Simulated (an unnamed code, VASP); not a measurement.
GaN: VASP beside the unnamed code

```
Ga N
1.0
     0.00000    2.24896    2.24896
     2.24896    0.00000    2.24896
     2.24896    2.24896    0.00000
Ga N
1 1
Direct
  0.00000 0.00000 0.00000
  0.25000 0.25000 0.25000
```

The cell was built by a generator and isn't the measured one.

Alike in both runs: functional r2SCAN; k mesh 10 × 10 × 10; occupations gaussian, width 0.02 eV; no spin polarisation.

The unnamed code relaxed the structure, and its values are those at the end. VASP's run is a single point on that final structure, the one shown.

```csv
,VASP,unnamed code
version,VASP 6.6.1,unnamed code
potentials or method,"VASP PAW PBE potentials, release 64 (Ga_d, N)","scalar-relativistic, plane waves, PAW"
plane-wave cutoff (eV),520,500
valence electrons in the cell,18,18
```

|  | VASP | unnamed code | unnamed code less VASP |
| --- | --- | --- | --- |
| gap on the k mesh at the Fermi level (eV) | 2.16 | 2.17 | +0.009 |
| least direct gap on the mesh (eV) | 2.16 | 2.17 | +0.009 |
| pressure (GPa) | 1.1 | 0.0 | -1.07 |

The functional is the same, so the differences come from potentials, cutoffs and numerics.

Caveats: the PAW data sets were made with another functional, which shifts forces and pressure a little (VASP). r2SCAN opens gaps a little over a GGA but as a rule still falls short of measured ones.

Run times:

- unnamed code: 8.9 s of wall time on 2 threads of an Intel Xeon Platinum 8259CL (Skylake/Cascade Lake), started by `dft run input.yaml --threads 2 --pin off --max-ram 5120MiB --backend cpu --events-out ev --progress --plain --runs-dir out`.

Each run was timed once on a shared host, so it is rough. The unnamed code's time covers its whole relaxation, of 4 steps. The unnamed code was a development build.
